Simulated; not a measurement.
All numbers below come from an electronic-structure code, DFT PBE, scalar-relativistic, plane waves, PAW. All cells share a 420 eV cutoff and Γ-centred k meshes spaced at most about 0.3 Å⁻¹ (2π included). No spin polarisation.

Each guess is relaxed in cell and atoms at zero pressure, on a coarse mesh first where it starts far from rest and then on a converged one. The steps can't lower the symmetry of the start, but it can rise. Energies are static (0 K, no zero-point motion).

Two unrelaxed guesses for Cd2HgS3:

A.

```
Cd Hg S
1.0
     4.09677    0.00000    0.00000
    -2.04839    3.54791    0.00000
     0.00000    0.00000   10.03501
Cd Hg S
2 1 3
Cartesian
  0.0000 0.0000 0.0000
  2.0484 1.1826 3.3450
  0.0000 2.3653 6.6900
  0.0000 0.0000 7.5263
  0.0000 2.3653 4.1813
  2.0484 1.1826 0.8362
```

B.

```
Cd Hg S
1.0
     3.62793   -2.09459    0.00000
     3.62793    2.09459    0.00000
     0.00000    0.00000    9.59720
Cd Hg S
2 1 3
Direct
  0.00000 0.71980 0.16667
  0.28020 0.00000 0.83333
  0.71980 0.28020 0.50000
  0.48890 0.51110 0.00000
  0.00000 0.48890 0.66667
  0.51110 0.00000 0.33333
```

Problem. Do they relax into the same structure? If not, which is lower?

Solution. No. A ends lower, by 69 meV/atom. A: P3m1 at 24.3 Å³/atom → P3m1 at 26.3 Å³/atom; B: C2 at 24.3 Å³/atom → C2 at 24.1 Å³/atom. Counting S atoms around Cd and Hg (those within 1.25 times the shortest such distance or 1.15 times the sum of covalent radii), the end of A has Cd 4, Hg 4 and the end of B has Cd 4, Hg 2. End of A. Conventional cell: a = 4.208 Å, c = 10.290 Å. Cd on its first site has 4 S at 2.57 Å; Hg is surrounded by 4 S at 2.59 Å; S on its first site has 1 Cd at 2.57 Å and 3 Hg at 2.59 Å; 3 more sites not described. End of B. Conventional cell: a = 7.246 Å, b = 4.111 Å, c = 9.755 Å, β = 96.5°. Cd has 4 S at 2.57–2.68 Å; Hg is surrounded by 2 S at 2.38 Å; S on a site of symmetry 2 has 4 Cd at 2.57–2.68 Å; 1 more site not described.

Cells without such a test can be saddle points. Shaken at random and relaxed again, the end of A came back. Spin–orbit coupling, which can matter for Hg, is left out.
